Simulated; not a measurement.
# YAlRh: further runs on the relaxed cell

One table from this session's results is given with a row withheld; the runs are named, their logs left out.

Program: an electronic-structure code. Level of theory: DFT PBE, scalar-relativistic, plane waves, PAW. These are calculated values, not measurements.

### The starting structure

It takes space group Pnma (No. 62, orthorhombic). The conventional cell has a = 6.889 Å, b = 4.226 Å, c = 7.957 Å, α = 90.00°, β = 90.00°, γ = 90.00°. Around Y (site symmetry m) lie 5 Rh at 2.87 to 3.01 Å and 6 Al at 3.11 to 3.35 Å. Around Al (site symmetry m) lie 4 Rh at 2.60 to 2.69 Å. Around Rh (site symmetry m) lie 4 Al at 2.60 to 2.69 Å and 5 Y at 2.87 to 3.01 Å.

Coordinates:

```
Y Al Rh
1.0
     6.88923    0.00000    0.00000
     0.00000    4.22583    0.00000
     0.00000    0.00000    7.95706
Y Al Rh
4 4 4
Cartesian
  3.6858 1.0565 6.5194
  3.2034 3.1694 1.4377
  6.6480 3.1694 2.5409
  0.2412 1.0565 5.4162
  4.3947 1.0565 3.4911
  2.4946 3.1694 4.4660
  5.9392 3.1694 7.4696
  0.9501 1.0565 0.4874
  5.2843 1.0565 0.9480
  1.6049 3.1694 7.0091
  5.0495 3.1694 4.9265
  1.8397 1.0565 3.0305
```

It is the result of an earlier relaxation at this level (volume 19.30 Å³/atom; gap on the mesh: none (metal)).

The first run:

The input, input.yaml:

```yaml
crystal:
  lattice:
    - [6.889225718, 0.0, 0.0]
    - [0.0, 4.2258284852, 0.0]
    - [0.0, 0.0, 7.9570585913]
  atoms:
    - { symbol: "Y", position: [0.5350109791, 0.25, 0.8193235559] }
    - { symbol: "Y", position: [0.4649890209, 0.75, 0.1806764441] }
    - { symbol: "Y", position: [0.9649890209, 0.75, 0.3193235559] }
    - { symbol: "Y", position: [0.0350109791, 0.25, 0.6806764441] }
    - { symbol: Al, position: [0.6379048724, 0.25, 0.4387407545] }
    - { symbol: Al, position: [0.3620951276, 0.75, 0.5612592455] }
    - { symbol: Al, position: [0.8620951276, 0.75, 0.9387407545] }
    - { symbol: Al, position: [0.1379048724, 0.25, 0.0612592455] }
    - { symbol: Rh, position: [0.7670380513, 0.25, 0.1191392727] }
    - { symbol: Rh, position: [0.2329619487, 0.75, 0.8808607273] }
    - { symbol: Rh, position: [0.7329619487, 0.75, 0.6191392727] }
    - { symbol: Rh, position: [0.2670380513, 0.25, 0.3808607273] }
basis:
  ecutwfc: 420
kpoints:
  mp_grid: { grid: [6, 8, 6] }
hamiltonian:
  xc: pbesol
scf:
  occupations: { method: gaussian, width: 0.1 }
output:
  forces: true
  stress: true
  eigenvalues: true
relax:
  adjacent_minimum: "off"
  f_tol: 0.005
  max_steps: 50
  cell: { stress_tol: 0.05 }
```

Started as:

```console
dft run input.yaml --threads 4 --pin off --max-ram 10240MiB --backend cpu --events-out ev --progress --plain --runs-dir out
```

Among the steps run: Relaxing with PBEsol; Relaxing with PBE+D3(BJ); The cell under LDA; Relaxing with r2SCAN.

One of the session's tables, all rows but one given; the rest of the session is left out.

It belongs to the step «Relaxed cells side by side». 

| functional | a (Å) | b (Å) | c (Å) | volume (Å³/atom) |
| --- | --- | --- | --- | --- |
| PBE | 6.889 | 4.226 | 7.957 | 19.30 |
| PBEsol | 6.805 | 4.173 | 7.876 | 18.64 |
| PBE+D3(BJ) | 6.799 | 4.181 | 7.871 | 18.65 |
| LDA | ? | ? | ? | ? |
| r2SCAN | 6.864 | 4.200 | 7.934 | 19.06 |

**Question.** Estimate the row for LDA.

**Answer.** a (Å): 6.745; b (Å): 4.135; c (Å): 7.802; volume (Å³/atom): 18.14. In the column «a (Å)» it is the lowest.

Wall times with 12 atoms in the input, where recorded: PBE+D3(BJ) cell relaxation, 1.9 min; PBEsol cell relaxation, 2.3 min; LDA cell relaxation, 2.4 min; PBE cell relaxation, 2.6 min; r2SCAN cell relaxation, 4.6 min. They ran on 4 threads of Intel Xeon Platinum 8259CL (Skylake/Cascade Lake). The times give a sense of scale, and aren't a controlled comparison. The hosts were shared with other jobs. The program was a development build.
